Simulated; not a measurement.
Here is a calculation.

The input input.yaml:

```yaml
crystal:
  lattice:
    - [0.0, 2.32725273, 2.32725273]
    - [2.32725273, 0.0, 2.32725273]
    - [2.32725273, 2.32725273, 0.0]
  atoms:
    - { symbol: Cu, position: [0.0, 0.0, 0.0] }
    - { symbol: O, position: [0.25, 0.25, 0.25] }
hamiltonian:
  xc: pbesol
  pseudopotentials: { kind: paw }
kpoints:
  mp_grid: { grid: [6, 6, 6] }
  band_path:
    path:
      - [[0.0, 0.0, 0.0], [0.5, 0.0, 0.5], [0.5, 0.25, 0.75], [0.375, 0.375, 0.75], [0.0, 0.0, 0.0], [0.5, 0.5, 0.5], [0.625, 0.25, 0.625], [0.5, 0.25, 0.75], [0.5, 0.5, 0.5], [0.375, 0.375, 0.75]]
      - [[0.625, 0.25, 0.625], [0.5, 0.0, 0.5]]
    npoints: 14
scf:
  occupations: { method: fermi_dirac, width: 0.05 }
  n_extra_bands: 6
output:
  forces: true
  stress: true
  eigenvalues: true
  fatbands: false
  write_density: true
  write_potential: true
  elf: true
  volumetric_format: npy
```

Potentials or basis: built-in PAW.

Run with:

```bash
$ dft run input.yaml --threads 2 --pin off --max-ram 5632MiB --backend cpu --events-out ev --progress --plain --runs-dir out
```

Problem. What does it give for the band gap on the k mesh?

Solution. None (metal or under the smearing width).

Problem. Estimate the pressure.

Solution. -15.5 GPa.

Levels at the corners of the path, in eV from the Fermi level:
| point | band 11 | band 12 | band 13 | band 14 | band 15 | band 16 |
| --- | --- | --- | --- | --- | --- | --- |
| Γ | 0.73 | 0.73 | 0.73 | 0.75 | 13.67 | 13.67 |
| X | -1.27 | -1.02 | -1.02 | 5.62 | 9.11 | 11.12 |
| W | -1.52 | -1.37 | -0.54 | 7.33 | 9.01 | 10.60 |
| K | -1.52 | -0.98 | -0.62 | 6.87 | 8.66 | 10.13 |
| Γ | 0.73 | 0.73 | 0.73 | 0.75 | 13.67 | 13.67 |
| L | -1.66 | 0.00 | 0.00 | 5.67 | 7.49 | 13.35 |
| U | -1.52 | -0.98 | -0.62 | 6.87 | 8.66 | 10.13 |
| W | -1.52 | -1.37 | -0.54 | 7.33 | 9.01 | 10.60 |
| L | -1.66 | 0.00 | 0.00 | 5.67 | 7.49 | 13.35 |
| K | -1.52 | -0.98 | -0.62 | 6.87 | 8.66 | 10.13 |
| U | -1.52 | -0.98 | -0.62 | 6.87 | 8.66 | 10.13 |
| X | -1.27 | -1.02 | -1.02 | 5.62 | 9.11 | 11.12 |

Caveat: the k mesh is coarse (spacing up to 0.39 Å⁻¹), so the values aren't converged; the pressure holds a Pulay correction of +0.7 GPa for the finite cutoff; an odd number of electrons without spin polarisation forces a metal; a magnetic or distorted state may lie lower; the run has no spin polarisation; semilocal functionals often make such compounds metallic where correlation or magnetic order opens a gap, which also shifts bond lengths; the PAW data sets come from PBE, with cores solved anew for the run's functional, which leaves a small shift of forces and pressure. With open d or f shells a metallic result of PBEsol can be an artefact of self-interaction; +U or a hybrid may open a gap.

The PBEsol band structure behind this (2 atoms in its input) took 2.2 s of wall time on 2 threads of Arm Neoverse V1, with a peak memory of 0.29 GiB. The host was shared with other jobs. The program was a development build.
